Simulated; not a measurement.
## An added H started as a split pair with an O atom in rocksalt CaO, 65 atoms, charge +1

All numbers come from an electronic-structure code (PAW, plane waves, no spin–orbit coupling) at the single k point (¼, ¼, ¼) without its symmetry partners. The atoms were relaxed with PBEsol in a fixed cell; other functionals are single points on those atoms unless said otherwise. The valence top and gap of the host come from its small cell on a dense mesh, with the band extrema sought between the mesh points, lined up by the mean potential, PBEsol gap 3.54 eV, HSE06 gap 5.31 eV. The charge correction uses an assumed dielectric constant of 11.9.

Cell: a = 9.535 Å, b = 9.535 Å, c = 9.535 Å, α = 90.00°, β = 90.00°, γ = 90.00°.

Nearest atoms after relaxation, from the placed atom (for vacancies from the middle of the vacant sites): O at 0.98 Å, Ca at 2.17 Å, Ca at 2.17 Å, Ca at 2.17 Å, O at 2.53 Å, O at 2.54 Å, O at 2.54 Å, Ca at 3.07 Å.

Chemical potentials μ are those of reference phases of the elements at zero temperature by the same functional (the usual solids, diamond for C, grey Sn, and the molecules H2, N2, O2, F2, Cl2, Br2 and S8).

| functional | E(defect) − E(host) − Σ nμ + q·E_VBM (eV) | monopole (eV) | alignment (eV) | formation energy at E_F = VBM (eV) | moment (μB) | wall time, shared host |
| --- | --- | --- | --- | --- | --- | --- |
| PBEsol | -1.14 | 0.18 | -0.06 | -1.02 | 0 (no spin) | 12 s on NVIDIA GB300 (relaxation) |
| HSE06 | -2.00 | 0.18 | -0.05 | -1.87 | 0 (no spin) | 27 s on NVIDIA GB300 |

Question: How does the monopole term follow by hand for this cubic cell?

Answer: q²·α·e²/(4πε₀)/(2εL) with the Madelung constant α = 2.837 and e²/4πε₀ = 14.40 eV·Å: 1 × 2.837 × 14.40 / (2 × 11.9 × 9.535) = 0.18 eV.

HSE06 one-electron levels near the gap (the ten most localised at most), from the host's valence top, not corrected for the charge's images:

```
level (eV)  spin  filling  atoms sharing it  element of the atom with most weight
     -0.30  both     2.00              25.4                                spread
     -0.28  both     2.00              26.9                                spread
     -0.13  both     2.00              30.3                                spread
     -0.12  both     2.00              30.9                                spread
```

All elements are taken at their own reference at once; growth conditions shift these energies, within the limits that competing phases set.

One k point and a cell of this size can leave errors of several tenths of an eV in such numbers.
